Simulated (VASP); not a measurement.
**NdN: single point with PBEsol+U**

NdN:

```
CELL_PARAMETERS angstrom
3.38628 0.00000 0.00000
-1.69314 2.93260 0.00000
0.00000 0.00000 3.30484
ATOMIC_POSITIONS crystal
Nd 0.00000 0.00000 0.00000
N 0.66667 0.33333 0.50000
```

The cell comes from a database or a generator and needn't be the stable form of this composition.

- Program: VASP 6.6.1
- Task: single point
- Functional: PBEsol
- Potentials or basis: VASP PAW PBE potentials, release 64 (Nd, N)
- Cutoff: 520 eV
- k mesh: 6 × 6 × 6
- Occupations: gaussian, width 0.05 eV
- Spin: collinear spin, ferromagnetic start
- Starting moments: [3.0, 0.0] μB
- Hubbard terms: Nd f U = 5 eV
- Further INCAR settings: ALGO = Normal; EDIFF = 1e-07; NBANDS = 20

```
Pressure                                              : -4.9 GPa
Band gap on the k mesh                                : none (metal or under the smearing width)
Net moment                                            : 3.03 μB per cell
Site moments                                          : Nd +2.96; N -0.17 μB
Valence electrons inside the program's atomic spheres : Nd 11.09; N 3.58
```

Stress tensor (GPa, compression positive):
```
  5.03   0.00   0.00
  0.00   5.03   0.00
  0.00   0.00 -24.64
```

Levels at points of the mesh, in eV from the Fermi level:
Spin up:
```csv
k point,band 9,band 10,band 11,band 12,band 13,band 14
"(0.00, 0.00, 0.00)",-0.72,-0.72,-0.39,0.01,1.27,1.48
"(0.50, 0.00, 0.00)",-1.37,-0.03,0.08,0.35,0.39,1.49
"(0.00, 0.00, 0.50)",-0.65,-0.65,-0.48,-0.25,1.48,2.82
"(0.50, 0.00, 0.50)",-1.39,-1.28,-0.35,0.20,1.11,2.63
```
Spin down:
```tsv
k point	band 5	band 6	band 7	band 8	band 9	band 10	band 11	band 12
(0.00, 0.00, 0.00)	-12.47	-1.12	-1.12	0.20	0.74	2.11	3.15	4.23
(0.50, 0.00, 0.00)	-11.11	-2.79	-1.57	-0.17	0.80	2.82	3.10	4.18
(0.00, 0.00, 0.50)	-9.87	-3.41	-0.73	-0.73	2.29	3.16	3.37	3.37
(0.50, 0.00, 0.50)	-11.91	-2.61	-1.74	-1.61	2.71	2.92	3.76	4.14
```

Eigenvalues of the final occupation matrices:
| site | spin | trace | eigenvalues |
| --- | --- | --- | --- |
| site 1 f | 1 | 3.08 | 0.02 0.02 0.03 0.22 0.85 0.96 0.96 |
| site 1 f | 2 | 0.06 | 0.00 0.01 0.01 0.01 0.01 0.01 0.01 |

Wall time 6 min on 1 thread of AMD EPYC 7R43 64-Core Processor (Zen 3), with other jobs on the host, peak memory 0.18 GiB.

Caveat: the magnetic or orbital state may not be the lowest; the PAW data sets were made with another functional, which shifts forces and pressure a little; spin-orbit coupling is left out, which moves the levels of the heavy elements. The state reached can hang on the start; a lower one may exist.
